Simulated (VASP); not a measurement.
# Lattice of BAs, functional by functional

How much does the relaxed cell of BAs depend on the functional? The starting structure is a measured crystal structure from the Crystallography Open Database.

Main program and level: VASP 6.6.1; Kohn-Sham DFT with plane waves and PAW; LDA, PBE, PBEsol + D3(BJ), r2SCAN, r2SCAN + rVV10, rev-vdW-DF2, PBE + D3(BJ) and PBEsol.

## Step 1: The structure

The structure is cubic, space group F-43m (No. 216). The conventional cell has a = 4.777 Å, b = 4.777 Å, c = 4.777 Å, α = 90.00°, β = 90.00°, γ = 90.00°. Nearest to As lie 4 B at 2.07 Å. B has 4 As at 2.07 Å nearest. Farther neighbours are not listed.

Structure file:

```xyz
2
Lattice="0.0000 2.3885 2.3885 2.3885 0.0000 2.3885 2.3885 2.3885 0.0000" Properties=species:S:1:pos:R:3 pbc="T T T"
As    3.5827    3.5827    3.5827
B     0.0000    0.0000    0.0000
```

## Step 2: Relaxation with LDA

LDA, the lowest rung, knows the local density alone.

The input, INCAR:

```
SYSTEM = BAs
PREC = Accurate
ENCUT = 450
EDIFF = 1E-06
NELM = 100
ISMEAR = 0
SIGMA = 0.03
LREAL = .FALSE.
ALGO = Normal
GGA = CA
LORBIT = 11
LWAVE = .FALSE.
LCHARG = .FALSE.
KPAR = 2
IBRION = 2
NSW = 50
ISIF = 3
EDIFFG = -0.01
```

The input, POSCAR:

```
BAs
1.0
    0.0000000000      2.3885000000      2.3885000000
    2.3885000000      0.0000000000      2.3885000000
    2.3885000000      2.3885000000      0.0000000000
As B
1 1
Direct
    0.7500000000      0.7500000000      0.7500000000
    0.0000000000      0.0000000000      0.0000000000
```

The input, KPOINTS:

```
Automatic mesh
0
Gamma
8 8 8
0 0 0
```

The projector-augmented-wave data sets are As and B (LDA family, release 64).

Run with:

```bash
$ mpirun -np 2 vasp_std
```

The log of the run:

```text
[banner, memory and clock lines left out]
running    2 mpi-ranks, on    1 nodes
 distrk:  each k-point on    1 cores,    2 groups
 distr:  one band on    1 cores,    1 groups

 POSCAR found type information on POSCAR AsB
 POSCAR found :  2 types and       2 ions
 LDA part: xc-table for (Slater(with rela. corr.)+CA(PZ))
 , standard interpolation
 POSCAR, INCAR and KPOINTS ok, starting setup
 FFT: planning ... GRIDC
 FFT: planning ... GRID_SOFT
 FFT: planning ... GRID
 WAVECAR not read
 entering main loop
       N       E                     dE             d eps       ncg     rms          rms(c)
DAV:   1     0.960076881354E+01    0.96008E+01   -0.35689E+03   472   0.784E+02
DAV:   2    -0.133458104617E+02   -0.22947E+02   -0.22296E+02   752   0.101E+02
DAV:   3    -0.136411643772E+02   -0.29535E+00   -0.29535E+00   512   0.157E+01
DAV:   4    -0.136416078714E+02   -0.44349E-03   -0.44349E-03   688   0.683E-01
DAV:   5    -0.136416079913E+02   -0.11992E-06   -0.11986E-06   520   0.889E-03    0.501E+00
DAV:   6    -0.130111791027E+02    0.63043E+00   -0.19714E+00   472   0.713E+00    0.241E+00
DAV:   7    -0.129314051965E+02    0.79774E-01   -0.21013E-01   648   0.279E+00    0.861E-01
DAV:   8    -0.129180847770E+02    0.13320E-01   -0.27059E-02   544   0.103E+00    0.115E-01
DAV:   9    -0.129180928848E+02   -0.81078E-05   -0.56612E-04   632   0.194E-01    0.609E-02
DAV:  10    -0.129180989537E+02   -0.60690E-05   -0.10567E-04   496   0.674E-02    0.155E-02
DAV:  11    -0.129181002677E+02   -0.13140E-05   -0.14149E-06   672   0.124E-02    0.135E-02
DAV:  12    -0.129181000604E+02    0.20729E-06   -0.92292E-07   232   0.510E-03
   1 F= -.12918100E+02 E0= -.12918100E+02  d E =-.129181E+02
 curvature:   0.00 expect dE= 0.000E+00 dE for cont linesearch  0.000E+00
 trial: gam= 0.00000 g(F)=  0.563E-47 g(S)=  0.198E-01 ort = 0.000E+00 (trialstep = 0.100E+01)
 search vector abs. value=  0.198E-01
 bond charge predicted
       N       E                     dE             d eps       ncg     rms          rms(c)
DAV:   1    -0.129351758040E+02   -0.17076E-01   -0.44206E-01   544   0.511E+00    0.664E-01
DAV:   2    -0.129242089274E+02    0.10967E-01   -0.17697E-02   488   0.809E-01    0.317E-01
DAV:   3    -0.129207766608E+02    0.34323E-02   -0.75100E-03   536   0.485E-01    0.117E-01
DAV:   4    -0.129205623839E+02    0.21428E-03   -0.33977E-04   592   0.122E-01    0.698E-02
DAV:   5    -0.129205403490E+02    0.22035E-04   -0.30536E-05   632   0.373E-02    0.332E-02
DAV:   6    -0.129205395921E+02    0.75696E-06   -0.15396E-06   440   0.880E-03
   2 F= -.12920540E+02 E0= -.12920540E+02  d E =-.243953E-02
 trial-energy change:   -0.002440  1 .order   -0.002181   -0.019772    0.015410
 step:   0.5728(harm=  0.5620)  dis= 0.00000  next Energy=   -12.923811 (dE=-0.571E-02)
 bond charge predicted
       N       E                     dE             d eps       ncg     rms          rms(c)
DAV:   1    -0.129265075001E+02   -0.59672E-02   -0.79520E-02   552   0.214E+00    0.279E-01
DAV:   2    -0.129245003444E+02    0.20072E-02   -0.33528E-03   488   0.351E-01    0.134E-01
DAV:   3    -0.129238810074E+02    0.61934E-03   -0.13450E-03   552   0.206E-01    0.449E-02
DAV:   4    -0.129238392270E+02    0.41780E-04   -0.67144E-05   600   0.537E-02    0.275E-02
DAV:   5    -0.129238354936E+02    0.37334E-05   -0.51101E-06   576   0.152E-02    0.135E-02
DAV:   6    -0.129238353441E+02    0.14948E-06   -0.28694E-07   240   0.381E-03
   3 F= -.12923835E+02 E0= -.12923835E+02  d E =-.573528E-02
 curvature:  -0.28 expect dE=-0.214E-07 dE for cont linesearch -0.214E-07
 trial: gam=-0.00196 g(F)=  0.850E-48 g(S)=  0.764E-07 ort = 0.389E-04 (trialstep = 0.915E+00)
 search vector abs. value=  0.100E-09
 reached required accuracy - stopping structural energy minimisation
```

It took 4.2 s on 2 MPI ranks of Intel Xeon Platinum 8259CL at 2.50GHz (Skylake/Cascade Lake), shared host; peak memory 0.24 GiB; 7.4 s of CPU time.

The logs omit lines about the potential files and the build; timing stands in the text.

From OUTCAR (step 2):

```text
ion  position               nearest neighbor table
   1  0.750  0.750  0.750-   2 2.07   2 2.07   2 2.07   2 2.07
   2  0.000  0.000  0.000-   1 2.07   1 2.07   1 2.07   1 2.07

  LATTYP: Found a face centered cubic cell.
 ALAT       =     4.7770000000

 Subroutine GETGRP returns: Found 24 space group operations
 (whereof 24 operations were pure point group operations)

The static configuration has the point symmetry T_d .

 Found     29 irreducible k-points:

   k-points           NKPTS =     29   k-points in BZ     NKDIM =     29   number of bands    NBANDS=      8

   dimension x,y,z NGX =    24 NGY =   24 NGZ =   24
   dimension x,y,z NGXF=    48 NGYF=   48 NGZF=   48

   ENCUT  =  450.0 eV  33.07 Ry    5.75 a.u.   5.84  5.84  5.84*2*pi/ulx,y,z

   NELECT =       8.0000    total number of electrons

 k-points in reciprocal lattice and weights: Automatic mesh
   0.00000000  0.00000000  0.00000000       0.002
   0.12500000  0.00000000  0.00000000       0.016
   0.25000000  0.00000000  0.00000000       0.016
   0.37500000  0.00000000  0.00000000       0.016
   0.50000000  0.00000000  0.00000000       0.008
   0.12500000  0.12500000  0.00000000       0.012
   0.25000000  0.12500000  0.00000000       0.047
   0.37500000  0.12500000  0.00000000       0.047
   0.50000000  0.12500000  0.00000000       0.047
[...]
-0.37500000  0.50000000  0.12500000       0.023
  -0.25000000  0.50000000  0.25000000       0.012

 average (electrostatic) potential at core
       1 -51.7673       2 -31.6714

 E-fermi :   6.5304

 k-point     1 :       0.0000    0.0000    0.0000
  band No.  band energies     occupation
      1      -9.1703      2.00000
      2       6.4055      2.00000
      3       6.4055      2.00000
      4       6.4055      2.00000
      5       9.6827      0.00000
      6       9.6827      0.00000
      7       9.6827      0.00000
      8      11.3775      0.00000

 k-point     2 :       0.1250    0.0000    0.0000
  band No.  band energies     occupation
      1      -8.9099      2.00000
      2       4.4292      2.00000
      3       5.9568      2.00000
      4       5.9568      2.00000
      5       9.8528      0.00000
      6      10.2705      0.00000
      7      10.2705      0.00000
      8      12.5644      0.00000

 k-point     3 :       0.2500    0.0000    0.0000
  band No.  band energies     occupation
      1      -8.1509      2.00000
      2       1.4145      2.00000
      3       5.2332      2.00000
      4       5.2332      2.00000
      5       9.5699      0.00000
      6      11.0730      0.00000
      7      11.0730      0.00000
      8      14.3653      0.00000

  Total       -0.0010273     -0.0010273     -0.0010273      0.0000000      0.0000000      0.0000000
  in kB       -0.0617212     -0.0617212     -0.0617212      0.0000000      0.0000000      0.0000000
  external PRESSURE =      -0.0617212 kB  Pullay stress =       0.0000000 kB

  energy-cutoff  :      450.00
  volume of cell :       26.67
      direct lattice vectors                 reciprocal lattice vectors
     0.000000000  2.371250365  2.371250365    -0.210859219  0.210859219  0.210859219
     2.371250365 -0.000000000  2.371250365     0.210859219 -0.210859219  0.210859219
     2.371250365  2.371250365 -0.000000000     0.210859219  0.210859219 -0.210859219

 POSITION                                       TOTAL-FORCE (eV/Angst)
 -----------------------------------------------------------------------------------
      3.55688      3.55688      3.55688         0.000000      0.000000      0.000000
      0.00000      0.00000      0.00000        -0.000000     -0.000000     -0.000000
 -----------------------------------------------------------------------------------
    total drift:                               -0.000000     -0.000000     -0.000000

  FREE ENERGIE OF THE ION-ELECTRON SYSTEM (eV)
  ---------------------------------------------------
  free  energy   TOTEN  =       -12.9238353441 eV

  energy  without entropy=      -12.9238353441  energy(sigma->0) =      -12.92383534

 reached required accuracy - stopping structural energy minimisation

 total charge
# of ion       s       p       d       tot
------------------------------------------
    1        1.178   1.693   0.091   2.961
    2        0.653   1.205   0.000   1.858
--------------------------------------------------
tot          1.831   2.898   0.091   4.820

[... 3 further parts left out ...]
```

The run keeps the 24 symmetry operations of its start, so it cannot find a distortion of lower symmetry.

With LDA the relaxed cell holds 13.333 Å³ an atom, -2.15 % against the measured cell, with a = 4.743 Å. Pressures at 0.985 and 1.015 times this volume, from two more relaxations that aren't shown, give a bulk modulus of 147.7 GPa.

## Step 3: Relaxation with PBE

PBE, the usual starting point, adds the gradient of the density.

INCAR, as its differences from that of step 2:

```diff
@@ -9,3 +9,3 @@
 ALGO = Normal
-GGA = CA
+GGA = PE
 LORBIT = 11
```

POSCAR is that of step 2.

KPOINTS is that of step 2.

PAW data sets: As and B (PBE family, release 64).

Run with:

```bash
$ mpirun -np 2 vasp_std
```

The log of the run:

```text
[banner, memory and clock lines left out]
running    2 mpi-ranks, on    1 nodes
[...]
LDA part: xc-table for (Slater+PW92), standard interpolation
 POSCAR, INCAR and KPOINTS ok, starting setup
[...]
entering main loop
       N       E                     dE             d eps       ncg     rms          rms(c)
DAV:   1     0.109312190183E+02    0.10931E+02   -0.35904E+03   472   0.790E+02
DAV:   2    -0.117691435692E+02   -0.22700E+02   -0.22012E+02   760   0.100E+02
DAV:   3    -0.120431385150E+02   -0.27399E+00   -0.27399E+00   504   0.152E+01
DAV:   4    -0.120435282363E+02   -0.38972E-03   -0.38972E-03   688   0.638E-01
[...]
DAV:  10    -0.114006055686E+02   -0.18393E-03   -0.29090E-04   576   0.126E-01    0.164E-02
DAV:  11    -0.114006112997E+02   -0.57310E-05   -0.11139E-05   688   0.263E-02    0.140E-02
DAV:  12    -0.114006108324E+02    0.46726E-06   -0.24356E-06   480   0.109E-02
   1 F= -.11400611E+02 E0= -.11400611E+02  d E =-.114006E+02
[...]
DAV:   4    -0.114044736034E+02    0.32055E-03   -0.57249E-04   576   0.154E-01    0.606E-02
DAV:   5    -0.114044589576E+02    0.14646E-04   -0.33754E-05   584   0.389E-02    0.318E-02
DAV:   6    -0.114044592552E+02   -0.29761E-06   -0.29134E-06   512   0.117E-02
   2 F= -.11404459E+02 E0= -.11404459E+02  d E =-.384842E-02
 trial-energy change:   -0.003848  1 .order   -0.004226   -0.025342    0.016890
 step:   0.5871(harm=  0.6001)  dis= 0.00000  next Energy=   -11.407973 (dE=-0.736E-02)
[...]
N       E                     dE             d eps       ncg     rms          rms(c)
DAV:   1    -0.114107867210E+02   -0.63278E-02   -0.91941E-02   528   0.228E+00    0.290E-01
DAV:   2    -0.114086496340E+02    0.21371E-02   -0.36417E-03   496   0.367E-01    0.141E-01
DAV:   3    -0.114079895343E+02    0.66010E-03   -0.14132E-03   528   0.210E-01    0.484E-02
DAV:   4    -0.114079423871E+02    0.47147E-04   -0.90233E-05   584   0.617E-02    0.272E-02
DAV:   5    -0.114079406407E+02    0.17464E-05   -0.60144E-06   584   0.167E-02    0.138E-02
DAV:   6    -0.114079405349E+02    0.10581E-06   -0.41621E-07   248   0.458E-03
   3 F= -.11407941E+02 E0= -.11407941E+02  d E =-.732970E-02
[...]
reached required accuracy - stopping structural energy minimisation
```

Elapsed: 5 s, on 2 MPI ranks; peak memory 0.26 GiB.

From OUTCAR (step 3):

```text
  Total        0.0009813      0.0009813      0.0009813     -0.0000000      0.0000000      0.0000000
  in kB        0.0562659      0.0562659      0.0562659     -0.0000000      0.0000000      0.0000000
  external PRESSURE =       0.0562659 kB  Pullay stress =       0.0000000 kB

 POSITION                                       TOTAL-FORCE (eV/Angst)
 -----------------------------------------------------------------------------------
      3.61277      3.61277      3.61277         0.000000      0.000000      0.000000
      0.00000      0.00000      0.00000        -0.000000     -0.000000     -0.000000
 -----------------------------------------------------------------------------------
    total drift:                               -0.000000     -0.000000     -0.000000

  FREE ENERGIE OF THE ION-ELECTRON SYSTEM (eV)
  ---------------------------------------------------
  free  energy   TOTEN  =       -11.4079405349 eV

  energy  without entropy=      -11.4079405349  energy(sigma->0) =      -11.40794053

[... 2 parts as in an earlier step ...]

[... 2 further parts left out ...]
[key lines of the parts left out:]
E-fermi :   6.0520
```

With PBE the relaxed cell holds 13.972 Å³ an atom, +2.54 % against the measured cell, with a = 4.817 Å. That is +4.79 % from LDA. Pressures at 0.985 and 1.015 times this volume, from two more relaxations that aren't shown, give a bulk modulus of 132.0 GPa.

## Step 4: Relaxation with PBEsol + D3(BJ)

PBEsol restores the gradient expansion of exchange and is tuned for the cells of solids. D3 with Becke-Johnson damping keeps a finite attraction at short range.

INCAR, as its differences from that of step 3:

```diff
@@ -9,3 +9,4 @@
 ALGO = Normal
-GGA = PE
+GGA = PS
+IVDW = 12
 LORBIT = 11
```

POSCAR is that of step 3.

KPOINTS is that of step 3.

Run with:

```bash
$ mpirun -np 2 vasp_std
```

The log of the run:

```text
[banner, memory and clock lines left out]
running    2 mpi-ranks, on    1 nodes
[...]
|                                                                             |
|               ----> ADVICE to this user running VASP <----                  |
|                                                                             |
|     You enforced a specific xc type in the INCAR file but a different       |
|     [... a line on the potential file left out ...]
|     I HOPE YOU KNOW WHAT YOU ARE DOING!                                     |
|                                                                             |

 LDA part: xc-table for (Slater+PW92), standard interpolation
 POSCAR, INCAR and KPOINTS ok, starting setup
[...]
entering main loop
       N       E                     dE             d eps       ncg     rms          rms(c)
DAV:   1     0.101480264579E+02    0.10148E+02   -0.35918E+03   472   0.791E+02
DAV:   2    -0.125361318321E+02   -0.22684E+02   -0.21995E+02   760   0.100E+02
[...]
DAV:   4    -0.121788695165E+02    0.19590E-03   -0.36645E-04   584   0.127E-01    0.636E-02
DAV:   5    -0.121788556449E+02    0.13872E-04   -0.28613E-05   648   0.362E-02    0.312E-02
DAV:   6    -0.121788553996E+02    0.24531E-06   -0.14541E-06   464   0.858E-03
   2 F= -.12748440E+02 E0= -.12748440E+02  d E =-.263346E-02
 trial-energy change:   -0.002633  1 .order   -0.002323   -0.020447    0.015801
 step:   0.5766(harm=  0.5641)  dis= 0.00000  next Energy=   -12.751762 (dE=-0.595E-02)
[...]
N       E                     dE             d eps       ncg     rms          rms(c)
DAV:   1    -0.121941626329E+02   -0.15307E-01   -0.79352E-02   544   0.214E+00    0.277E-01
DAV:   2    -0.121922294488E+02    0.19332E-02   -0.31008E-03   496   0.344E-01    0.134E-01
DAV:   3    -0.121916151368E+02    0.61431E-03   -0.13479E-03   536   0.204E-01    0.441E-02
DAV:   4    -0.121915753569E+02    0.39780E-04   -0.69447E-05   576   0.547E-02    0.250E-02
DAV:   5    -0.121915720949E+02    0.32620E-05   -0.48013E-06   576   0.148E-02    0.127E-02
DAV:   6    -0.121915719660E+02    0.12888E-06   -0.26040E-07   232   0.368E-03
   3 F= -.12751785E+02 E0= -.12751785E+02  d E =-.597766E-02
[...]
reached required accuracy - stopping structural energy minimisation
```

Wall time 5 s (2 MPI ranks); peak memory 0.27 GiB.

From OUTCAR (step 4):

```text
 Edisp (eV)   -0.56959

 Edisp (eV)   -0.56021

  Total       0.00041     0.00041     0.00041     0.00000    -0.00000     0.00000
  in kB       0.02493     0.02493     0.02493     0.00000    -0.00000     0.00000
  external pressure =        0.02 kB  Pullay stress =        0.00 kB

 POSITION                                       TOTAL-FORCE (eV/Angst)
 -----------------------------------------------------------------------------------
      3.55626      3.55626      3.55626        -0.000000     -0.000000     -0.000000
      0.00000      0.00000      0.00000         0.000000      0.000000      0.000000
 -----------------------------------------------------------------------------------
    total drift:                               -0.000000     -0.000000     -0.000000

  FREE ENERGIE OF THE ION-ELECTRON SYSTEM (eV)
  ---------------------------------------------------
  free  energy   TOTEN  =       -12.7517846579 eV

  energy  without entropy=      -12.7517846579  energy(sigma->0) =      -12.75178466

[... 2 parts as in an earlier step ...]

[... 2 further parts left out ...]
[key lines of the parts left out:]
E-fermi :   6.4537
```

With PBEsol + D3(BJ) the relaxed cell holds 13.326 Å³ an atom, -2.20 % against the measured cell, with a = 4.742 Å. That is -0.05 % from LDA. Pressures at 0.985 and 1.015 times this volume, from two more relaxations that aren't shown, give a bulk modulus of 147.3 GPa.

[end of part 1 of 2]

[Lines on the potential files, build, host, timing and source positions are cut from VASP's logs without a mark.]

[Logs are printed without paths, hosts, clocks, repeated set-up lines and the standing remarks that a program may print on its own settings, such as how far it seeks lower states.]

[Hosts, paths, dates, database ids (printed as entryN), source tags and the programs' standing remarks are cut or masked in the printed files.]
